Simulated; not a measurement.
# What a trial cell of Bi₂Te₅ relaxes into

Level of theory: DFT PBE, scalar-relativistic, plane waves, PAW. Cutoff 420 eV, Gaussian smearing, Γ-centred meshes. Cell and atoms relax first on a coarse mesh, the cell is then made exact in the group found at 0.06 to 0.08 Å, and last on a converged mesh; the steps can't lower the symmetry of their start. No spin polarisation.

Recipe of this trial structure of Bi₂Te₅: species swapped into a database cell of Cu5Ge2 (R-3m, No. 166), with Te on the Cu sites and Bi on the Ge sites. Lengths were set from tabulated atomic sizes, so they are only a guess.

```cif
data_structure
_symmetry_space_group_name_H-M 'R-3m:H'
_symmetry_Int_Tables_number 166
_cell_length_a 5.4431
_cell_length_b 5.4431
_cell_length_c 26.4208
_cell_angle_alpha 90.000
_cell_angle_beta 90.000
_cell_angle_gamma 120.000
_cell_volume 677.90
loop_
_atom_site_label
_atom_site_type_symbol
_atom_site_symmetry_multiplicity
_atom_site_Wyckoff_symbol
_atom_site_fract_x
_atom_site_fract_y
_atom_site_fract_z
_atom_site_occupancy
Bi1 Bi 6 c 0.00000 0.00000 0.24840 1
Te1 Te 6 c 0.33333 0.66667 0.28965 1
Te2 Te 6 c 0.00000 0.00000 0.12652 1
Te3 Te 3 a 0.00000 0.00000 0.00000 1
```

Energies over the elements count from the elements' standard structures at the same level, with no fitted energy shifts.

Q: Describe the relaxed structure.

A: The symmetry stays R-3m (No. 166). The volume per atom grows by 12.5 %, from 32.3 to 36.3 Å³. The shortest distance goes from 3.22 Å (Bi–Te) to 3.10 Å (Bi–Te). The ratio c/a of the conventional cell changes by a factor of 1.83. Conventional cell: a = 4.633 Å, c = 41.041 Å. Bi is surrounded by 3 Te at 3.10 Å and 3 Te at 3.31 Å; around Te on a site of symmetry 3m lie 3 Te at 3.18 Å and 3 Bi at 3.31 Å; Te on a second site of symmetry 3m is surrounded by 3 Bi at 3.10 Å; Te on a site of symmetry -3m has 6 Te at 3.18 Å.

```
Bi Te
1.0
     2.31645    1.33740   13.68047
    -2.31645    1.33740   13.68047
     0.00000   -2.67481   13.68047
Bi Te
2 5
Cartesian
  0.0000 0.0000 10.0222
  0.0000 0.0000 31.0192
  0.0000 0.0000 25.6453
  0.0000 0.0000 5.2245
  0.0000 0.0000 15.3962
  0.0000 0.0000 35.8169
  0.0000 0.0000 0.0000
```

Q: Give its energy and gap.

A: The energy over the elements is −0.05 eV/atom and the gap on the 12×12×12 mesh of the 7-atom cell is 0 eV (a metal).

The last run used Gaussian smearing of 0.10 eV. Weakly bound directions are ill-defined at this level, which has no dispersion term. These runs have no spin–orbit coupling, which can matter for Bi and Te. The reference form of Te is held partly by dispersion forces, which this level lacks. Symmetry constrained the relaxation, so the result can be a saddle point. Another cell of the same search, in R-3m, lies 17 meV/atom lower, so this cell isn't the stable form at this level.

Time and hardware: 3 of the runs behind this (inputs of 7 atoms; 1 unconverged or failed) lasted 2 to 4.6 min of wall time each, on 1 to 4 threads of AMD EPYC 7R43 (Zen 3). Launch command of the longest: `dft run input.yaml --threads 1 --pin off --max-ram 2560MiB --backend cpu --events-out ev --progress --plain --runs-dir out`. The hosts were shared, so the times are rough. The program was a development build.
